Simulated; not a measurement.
**Calculated coordination and 17O quadrupole coupling for WO₃ at a changed volume**

Cell: a diffraction structure from the COD, relaxed with PBE at fixed cell and then changed (volume scaled by 1.04, ions relaxed).

```cif
data_WO3
_symmetry_space_group_name_H-M 'P6/mmm'
_symmetry_Int_Tables_number 191
_cell_length_a 7.3940
_cell_length_b 7.3940
_cell_length_c 3.9503
_cell_angle_alpha 90.000
_cell_angle_beta 90.000
_cell_angle_gamma 120.000
loop_
_atom_site_label
_atom_site_type_symbol
_atom_site_symmetry_multiplicity
_atom_site_Wyckoff_symbol
_atom_site_fract_x
_atom_site_fract_y
_atom_site_fract_z
W W 3 f 0.5000 0.0000 0.0000
O4 O 3 g 0.5000 0.0000 0.5000
O7 O 6 l 0.2138 0.4276 0.0000
```

One atom of each set is listed.

The numbers come from a DFT calculation (PBE, plane waves and PAW, scalar-relativistic, 420 eV cutoff, Γ-centred 5×5×8 k-points, Fermi–Dirac smearing 0.02 eV).

Q(17O) = -25.58 mb.

Task: Rank these O sites by |C_Q|, smallest first.
A. O7: 2 W at 1.91 Å, angle 152°
B. O4: 2 W at 1.98 Å, angle 180°

Result: A (1.52 MHz, η = 0.09), B (3.08 MHz, η = 0.10).

At O7 V_zz runs parallel to the line that joins its two neighbours (within 1°). At O4 V_zz points along the line of its two bonds (within 1°).

Without spin–orbit coupling the gradients at and beside W can be off by some per cent, at some sites by more.

Cost: the run behind this (12 atoms in its input) took 11 s of wall time on 4 threads of Arm Neoverse V2, with a peak memory of 0.72 GiB. The command was `dft run input.yaml --threads 4 --pin off --max-ram 8192MiB --backend cpu --events-out ev --progress --plain --runs-dir out`. The host was shared with other jobs. The program was a development build.
